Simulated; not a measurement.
Level of theory: DFT PBE, scalar-relativistic, plane waves, PAW. The screen uses 420 eV, coarse Γ-centred meshes (up to 0.6 Å⁻¹ on the start cell), Gaussian smearing of 0.2 eV, tolerances of 0.08 eV/Å and 0.8 GPa and 16 steps at most, with the symmetry of each start kept. No spin polarisation. Energies are free energies per atom, good to about 0.1 eV/atom between metallic cells, end volumes are rough, and groups of ends are read at 0.1 Å.

Two trial cells of Li4SiN2, not yet relaxed:

A.

```
Li Si N
1.0
    -2.80339    2.80339    2.44701
     2.80339   -2.80339    2.44701
     2.80339    2.80339   -2.44701
Li Si N
4 1 2
Direct
  0.27381 0.50000 0.77381
  0.50000 0.27381 0.77381
  0.50000 0.72619 0.22619
  0.72619 0.50000 0.22619
  0.00000 0.00000 0.00000
  0.75000 0.25000 0.50000
  0.25000 0.75000 0.50000
```

B.

```
Li Si N
1.0
     5.76142   -1.31865    0.00000
     5.76142    1.31865    0.00000
    -1.69974    0.00000    4.47553
Li Si N
4 1 2
Direct
  0.62384 0.62384 0.96521
  0.37616 0.37616 0.03479
  0.15202 0.15202 0.49006
  0.84798 0.84798 0.50994
  0.50000 0.50000 0.50000
  0.24518 0.24518 0.19333
  0.75482 0.75482 0.80667
```

**Question.** Compare their energies before and after the relaxation.

**Answer.** As given, B is lower by 0.30 eV/atom. Relaxed, B is lower by 1.02 eV/atom, so the order holds. A goes from I4/mmm at 11.0 Å³/atom to I4/mmm at 13.3 Å³/atom and gains 0.30 eV/atom. B goes from C2/m at 9.7 Å³/atom to C2/m at 12.1 Å³/atom and gains 1.02 eV/atom. The closest pair in A goes from Li–Li at 1.79 Å to Li–N at 1.84 Å. The closest pair in B goes from Li–N at 1.92 Å to Si–N at 1.68 Å. At the end: counting Li or Si atoms around N (for each partner element, those within 1.25 times its shortest distance or 1.15 times the sum of covalent radii, where it is the nearest in units of that sum or under 1.3), A has N 4 and B has N 7.

Of two of the runs behind this (PBE cell relaxation; inputs of 7 atoms), the shorter took 7.5 s of wall time and the longer 35 s, on one thread of Intel Xeon 6975P-C (Granite Rapids). Launch command: `dft run input.yaml --threads 1 --pin off --max-ram 2560MiB --backend cpu --events-out ev --progress --plain --runs-dir out`. The hosts were shared with other jobs. The program was a development build.
